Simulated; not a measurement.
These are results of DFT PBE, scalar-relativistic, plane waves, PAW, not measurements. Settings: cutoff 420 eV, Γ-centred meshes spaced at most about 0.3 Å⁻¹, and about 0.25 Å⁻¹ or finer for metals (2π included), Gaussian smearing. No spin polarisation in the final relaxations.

Temperature and zero-point effects are left out.

Two relaxed structures of La3O2:

A. Space group R-3m (No. 166), trigonal, a = 7.920 Å, c = 10.224 Å. Around La lie 2 O at 2.29 Å; O has 3 La at 2.29 Å.

B. Space group R32 (No. 155), trigonal, a = 6.196 Å, c = 9.653 Å. La is surrounded by 4 O at 2.60–2.63 Å; O is surrounded by 6 La at 2.60–2.63 Å.

Problem. Which is lower in energy, and by how much?

Solution. B is lower, by 113 meV/atom. A has space group R-3m (No. 166), 37.0 Å³/atom and no gap on its mesh; B has space group R32 (No. 155), 21.4 Å³/atom and no gap. Counting O atoms around La (those within 1.25 times the shortest such distance or 1.15 times the sum of covalent radii, 1.27 where that leaves under three), A has La 2 and B has La 4. The denser one is the lower, and pressure would at first widen the difference. Both come from invented guesses. A third cell relaxed alike, in P-3m1, lies 258 meV/atom below the lower of the two.

In R-3m, R32 an odd number of electrons in the primitive cell allows no gap without spin; a larger cell or a magnetic state could open one. A magnetic state wasn't ruled out in cells without spin, among them R-3m, R32. Cells relaxed within their symmetry can be saddle points.

Time and hardware: 3 of the runs behind this (PBE cell relaxation; inputs of 5 atoms) needed 2 to 16 min of wall time each, on one thread of Intel Xeon at 2.5 GHz (Skylake/Cascade Lake). Launch command: `dft run input.yaml --threads 1 --pin off --max-ram 2560MiB --backend cpu --events-out ev --progress --plain --runs-dir out`. The hosts were shared with other jobs. The program was a development build.
